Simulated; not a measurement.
Method: DFT PBE, scalar-relativistic, plane waves, PAW. Settings: cutoff 420 eV, Γ-centred meshes spaced at most about 0.3 Å⁻¹, and about 0.25 Å⁻¹ or finer for metals (2π included), Gaussian smearing. Spin is collinear in cells that carry moments; the others ran without spin or lost their moments.

Each guess is relaxed in cell and atoms at zero pressure, on a coarse mesh first where it starts far from rest and then on a converged one. The steps can't lower the symmetry of the start, but it can rise. Energies are static (0 K, no zero-point motion).

Two unrelaxed guesses for Mn4Ga:

A. (collinear spin from parallel moments)

```
Mn Ga
1.0
     0.00000    3.12359    4.61000
     2.66741    0.00000    4.61000
     2.66741    3.12359    0.00000
Mn Ga
4 1
Cartesian
  1.6019 3.1236 6.0567
  1.6019 3.1236 3.1633
  3.7329 3.1236 3.1633
  3.7329 3.1236 6.0567
  2.6674 3.1236 4.6100
```

B. (collinear spin from parallel moments)

```
Mn Ga
1.0
     3.86407    0.00000    0.00000
    -1.93203    3.34638    0.00000
     0.00000    0.00000    6.27714
Mn Ga
4 1
Direct
  0.33333 0.66667 0.00000
  0.66667 0.33333 0.00000
  0.00000 0.00000 0.17169
  0.00000 0.00000 0.82831
  0.00000 0.00000 0.50000
```

Question: Which guess leads to the lower structure, and by how much?

Answer: A ends lower, by 0.53 eV/atom. A: Fmmm at 15.4 Å³/atom → I4/mmm at 11.9 Å³/atom; B: P6/mmm at 16.2 Å³/atom → P6/mmm at 19.0 Å³/atom. Counting all near atoms (those within 1.25 times the shortest distance at each site; a plus sign parts nearer from farther groups; a slash parts the counts of unlike sites), the end of A has Mn 3+6, Ga 16 and the end of B has Mn 3/7, Ga 2. End of A. Conventional cell: a = 5.329 Å, c = 4.192 Å. Around Mn lie 3 Mn at 2.17–2.23 Å, 4 Mn at 2.60 Å, 2 Ga at 2.62 Å and 2 Ga at 2.88 Å; Ga has 8 Mn at 2.62 Å and 8 Mn at 2.88 Å. End of B. Conventional cell: a = 3.645 Å, c = 8.246 Å. Around Mn on a site of symmetry 6mm lie 1 Ga at 2.54 Å and 6 Mn at 2.64 Å; Ga is surrounded by 2 Mn at 2.54 Å; Mn on a site of symmetry -6m2 has 3 Mn at 2.10 Å and 6 Mn at 2.64 Å.

Cells without such a test can be saddle points. Shaken at random and relaxed again, the end of A falls into a cell with Mn and Ga ordered on fcc sites, space group I4/m (No. 87), 231 meV/atom lower and the lowest form computed, so it is a saddle point or a shallow minimum. Even the lowest of the cells shown lies +0.23 eV/atom against the elements. The magnetic state reached may not be the lowest. Some structure types and database cells were kept out of the candidates from the start, so a known form may be missing.
